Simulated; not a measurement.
# Ga2AsP: the cost of one run

Computed with an electronic-structure code (DFT PBE, scalar-relativistic, plane waves, PAW, unless a step's input says otherwise).

## (1) Starting point

The structure is trigonal, space group P3m1 (No. 156). The conventional cell has a = 3.842 Å, b = 3.842 Å, c = 6.336 Å, α = 90.00°, β = 90.00°, γ = 120.00°. Ga (site symmetry 3m) is surrounded by 3 P at 2.36 Å and 1 As at 2.37 Å. Ga (site symmetry 3m) has 3 As at 2.36 Å and 1 P at 2.37 Å as nearest neighbours. Around P (site symmetry 3m) lie 4 Ga at 2.36 to 2.37 Å. As (site symmetry 3m) is surrounded by 4 Ga at 2.36 to 2.37 Å.

As a file:

```
CELL_PARAMETERS angstrom
3.84208 0.00000 0.00000
-1.92104 3.32734 0.00000
0.00000 0.00000 6.33624
ATOMIC_POSITIONS crystal
Ga 0.33333 0.66667 0.99998
Ga 0.66667 0.33333 0.49998
P 0.66667 0.33333 0.87402
As 0.33333 0.66667 0.37402
```

The start is an ordering of an alloy on its end members' structure types: elements ordered on the sites of the GaAs type, As/P on As (P3m1, No. 156).

## (2) Probe: one point on a coarse mesh

input.yaml reads:

```yaml
crystal:
  lattice:
    - [3.84208086, 0.0, 0.0]
    - [-1.92104043, 3.32733963, 0.0]
    - [0.0, 0.0, 6.33624427]
  atoms:
    - { symbol: Ga, position: [0.33333333, 0.66666667, 0.99998409] }
    - { symbol: Ga, position: [0.66666667, 0.33333333, 0.49998409] }
    - { symbol: P, position: [0.66666667, 0.33333333, 0.8740159] }
    - { symbol: As, position: [0.33333333, 0.66666667, 0.3740159] }
basis:
  ecutwfc: 420
kpoints:
  mp_grid: { grid: [6, 6, 4] }
hamiltonian:
  xc: pbe
scf:
  occupations: { method: gaussian, width: 0.1 }
  lower_state_search: "off"
output:
  forces: true
  stress: true
  eigenvalues: true
```

Run with:

```
dft run input.yaml --threads 1 --pin off --max-ram 2560MiB --backend cpu --events-out ev --progress --plain --runs-dir out
```

What time and memory should one allow on 1 thread of AMD EPYC 7R43 (Zen 3), shared host?

About 6.2 s, with a peak of 0.39 GiB.
